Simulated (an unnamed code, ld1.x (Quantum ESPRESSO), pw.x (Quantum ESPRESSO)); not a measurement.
## What a changed setting does to a pw.x run (sc P)

Potential: norm-conserving Troullier–Martins (Kleinman–Bylander form), ld1.x (Quantum ESPRESSO) 7.5, PBE; core [Ne], reference 3s2 3p3; waves: 3s (bound): rc 1.65 bohr; 3p (bound): rc 1.65 bohr; 3d channel at 0.2 Ry: rc 1.60 bohr; local part: the d channel; core correction: Bessel-smoothed model core inside 0.85 bohr.

The reference run (k-mesh 13³, cutoffs 60/240 Ry, Fermi–Dirac 0.01 Ry, mixing_beta 0.4, conv_thr 1e-9, no spin) gives -0.44 GPa at 14.621 Å³/atom, where all-electron LAPW gives 0.27 GPa. This run, with its own iteration cap, changes occupations to fixed, a wrong or extreme entry chosen on purpose.

```
&control
  calculation='scf', prefix='x', pseudo_dir='./', outdir='./tmp', tstress=.true., disk_io='none'
/
&system
  ibrav=0, nat=1, ntyp=1, ecutwfc=60, ecutrho=240, nbnd=9,
  occupations='fixed'
/
&electrons
  conv_thr=1e-09, mixing_beta=0.4, electron_maxstep=70
/
ATOMIC_SPECIES
P 1.0 P.UPF
CELL_PARAMETERS angstrom
  2.44526365 0.00000000 0.00000000
  0.00000000 2.44526365 0.00000000
  0.00000000 0.00000000 2.44526365
ATOMIC_POSITIONS crystal
P 0.0000 0.0000 0.0000
K_POINTS automatic
13 13 13 0 0 0
```

```bash
pw.x < P.scf.in > P.scf.out
```

Task: How does the run end?

Result: It stops with "electrons: charge is wrong: smearing is needed".

```
Message from routine setup:
     the system is metallic, specify occupations
     Message from routine setup:
     using ibrav=0 with symmetry is DISCOURAGED, use correct ibrav instead
     lattice parameter (alat)  =       4.6209  a.u.
     unit-cell volume          =      98.6674 (a.u.)^3
     number of electrons       =         5.00
     number of Kohn-Sham states=            9
     kinetic-energy cutoff     =      60.0000  Ry
     charge density cutoff     =     240.0000  Ry
     scf convergence threshold =      1.0E-09
     Exchange-correlation= PBE
     number of k points=    84
     iteration #  1     ecut=    60.00 Ry     beta= 0.40
     Error in routine electrons (1):
     charge is wrong: smearing is needed
```

The run took about 2.1 s on one core of a shared host (Neoverse-V1, 32 threads, 247 GiB, load 31).
